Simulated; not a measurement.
The calculation used an electronic-structure code, DFT PBE, scalar-relativistic, plane waves, PAW. All cells share a 420 eV cutoff and Γ-centred k meshes spaced at most about 0.3 Å⁻¹ (about 0.25 or finer for metals, 2π included). No spin polarisation.

These are static total energies at zero pressure.

Two relaxed structures of BiO₄:

A.

```
CELL_PARAMETERS angstrom
4.21369 0.00000 0.00000
0.00000 4.21369 0.00000
0.00000 0.00000 3.95695
ATOMIC_POSITIONS crystal
Bi 0.50000 0.50000 0.00000
O 0.50000 0.00000 0.32542
O 0.00000 0.50000 0.67458
O 0.50000 0.00000 0.67458
O 0.00000 0.50000 0.32542
```

B.

```
CELL_PARAMETERS angstrom
5.00403 0.00000 0.00000
0.00000 5.00403 0.00000
0.00000 0.00000 6.28529
ATOMIC_POSITIONS crystal
Bi 0.50000 0.50000 0.00000
Bi 0.00000 0.00000 0.00000
O 0.59817 0.90183 0.21123
O 0.90183 0.40183 0.21123
O 0.09817 0.40183 0.78877
O 0.90183 0.59817 0.78877
O 0.59817 0.09817 0.78877
O 0.40183 0.90183 0.78877
O 0.40183 0.09817 0.21123
O 0.09817 0.59817 0.21123
```

Task: Which form is favoured at zero pressure, and by what margin per atom?

Result: They are level within the accuracy (6 meV/atom apart, with B the lower in these runs). A has space group P4/mmm (No. 123), 14.1 Å³/atom and no gap on its mesh; B has space group P4/nbm (No. 125), 15.7 Å³/atom and no gap. A and B both hold O–O pairs. In A, around Bi lie 8 O at 2.47 Å; O has 1 O at 1.38 Å and 2 Bi at 2.47 Å. In B, around Bi lie 8 O at 2.46 Å; O is surrounded by 1 O at 1.39 Å and 2 Bi at 2.46 Å. Both come from invented guesses. The lowest form computed isn't among them: it has space group I4/mmm (No. 139), 14.1 Å³/atom and lies 10 meV/atom below the best shown.

The k mesh leaves some 4 meV/atom of noise in the energy of each metallic cell. Weakly bound directions are ill-defined at this level, which has no dispersion term (P4/nbm), and this can change margins and order among such cells. These runs have no spin–orbit coupling, which can matter for Bi. In P4/mmm an odd number of electrons in the primitive cell allows no gap without spin; a larger cell or a magnetic state could open one. A magnetic state wasn't ruled out in cells without spin, among them P4/mmm. Cells relaxed within their symmetry can be saddle points. Some types were kept out of the candidates beforehand, so the set may lack a known form.
